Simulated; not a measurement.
## Is this TaMo4 stable against decomposition?

The calculation used DFT PBE, scalar-relativistic, plane waves, PAW. Settings: cutoff 420 eV, Γ-centred meshes spaced at most about 0.3 Å⁻¹, and about 0.25 Å⁻¹ or finer for metals (2π included), Gaussian smearing. No spin polarisation.

Energies over the elements count from the elements' standard structures at the same level, with no fitted energy shifts.

Temperature and zero-point effects are left out. These runs have no spin–orbit coupling, which can matter for Ta.

The competitors are the elements and 1 reference phase of this chemical system (from databases or known types: TaMo), relaxed at the same level; other known phases may be missing.

The candidate was reached from: a relaxed cell, shaken at random and relaxed again.

```yaml
crystal:
  lattice:
    - [6.55826, -2.24968, 0.00000]
    - [6.55826, 2.24968, 0.00000]
    - [-0.38620, 0.00000, 2.74840]
  atoms:
    - { symbol: Ta, position: [0.00000, 0.00000, 0.50000] }
    - { symbol: Mo, position: [0.39797, 0.39797, 0.09460] }
    - { symbol: Mo, position: [0.60203, 0.60203, 0.90539] }
    - { symbol: Mo, position: [0.79906, 0.79906, 0.70447] }
    - { symbol: Mo, position: [0.20094, 0.20094, 0.29552] }
```

The lowest competing mixture at this composition:

| phase | space group | source | share of atoms | ΔE_f (eV/atom) |
| --- | --- | --- | --- | --- |
| Mo | - | element | 0.6000 | 0.000 |
| TaMo | Cmmm (No. 65) | Materials Project | 0.4000 | -0.099 |

Question: What are the hull's energy here, the candidate's formation energy and its margin?

Answer: The hull lies at -0.040 eV/atom, the weighted sum of the last column. The candidate has -0.074 eV/atom, which is 34 meV/atom below it. The candidate matches no cell in the subsets of the Crystallography Open Database and the Materials Project at hand. So it is stable against the phases compared, though an unlisted phase or errors of the functional could undo that. Checks: no imaginary mode at Γ (other wave vectors untested).
